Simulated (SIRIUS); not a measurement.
The system is CuO.

```
Cu O
1.0
     2.83633    0.00000    0.00000
    -1.41816    2.45633    0.00000
     0.00000    0.00000    2.76811
Cu O
1 1
Direct
  0.00000 0.00000 0.00000
  0.66667 0.33333 0.50000
```

Measurements of this composition are mostly on another form, of space group No. 15.

Base run:

| Property | Result |
| --- | --- |
| Program | SIRIUS 7.10.0 |
| Functional | LDA |
| Potentials or basis | PseudoDojo 0.4.1 PBE standard (scalar relativistic) |
| Cutoff | 1254 eV |
| Density cutoff | 5016 eV |
| k mesh | 9 × 9 × 8 |
| Occupations | fermi-dirac, width 0.05 eV |
| Spin | no spin polarisation |

Its results: band gap on the k mesh none (metal or under the smearing width); pressure -16.9 GPa.

Q: After a change of settings the same cell gave: band gap on the k mesh none (metal or under the smearing width); pressure -7.0 GPa. Which change was it?
A. functional from LDA to EV93PW91; libxc names from ["XC_LDA_X", "XC_LDA_C_PW"] to ["XC_GGA_X_EV93", "XC_GGA_C_PW91"]
B. functional from LDA to RPBE; libxc names from ["XC_LDA_X", "XC_LDA_C_PW"] to ["XC_GGA_X_RPBE", "XC_GGA_C_PBE"]
C. functional from LDA to PBEsol; libxc names from ["XC_LDA_X", "XC_LDA_C_PW"] to ["XC_GGA_X_PBE_SOL", "XC_GGA_C_PBE_SOL"]
D. functional from LDA to PBEint; libxc names from ["XC_LDA_X", "XC_LDA_C_PW"] to ["XC_GGA_X_PBEINT", "XC_GGA_C_PBEINT"]

A: D.

Caveats: the potentials were made for another functional, which shifts forces and pressure; an odd number of electrons without spin polarisation forces a metal; a magnetic or distorted state may lie lower; the run has no spin polarisation; semilocal functionals often make such compounds metallic where correlation or magnetic order opens a gap, which also shifts bond lengths.

Runs at the PBE level aren't shown here.

Run times: 10 timed runs behind this (inputs of 2 atoms) needed 51 to 52 s of wall time each (median 51 s), on one thread of Arm Neoverse V1. Of these: PBEint single point, 51 s; EV93PW91 single point, 51 s; PW91 single point, 51 s; PBEsol single point, 51 s; RPBE single point, 52 s; LDA single point, 52 s. Each time covers all that its run computed. The hosts were shared, so the times are rough.
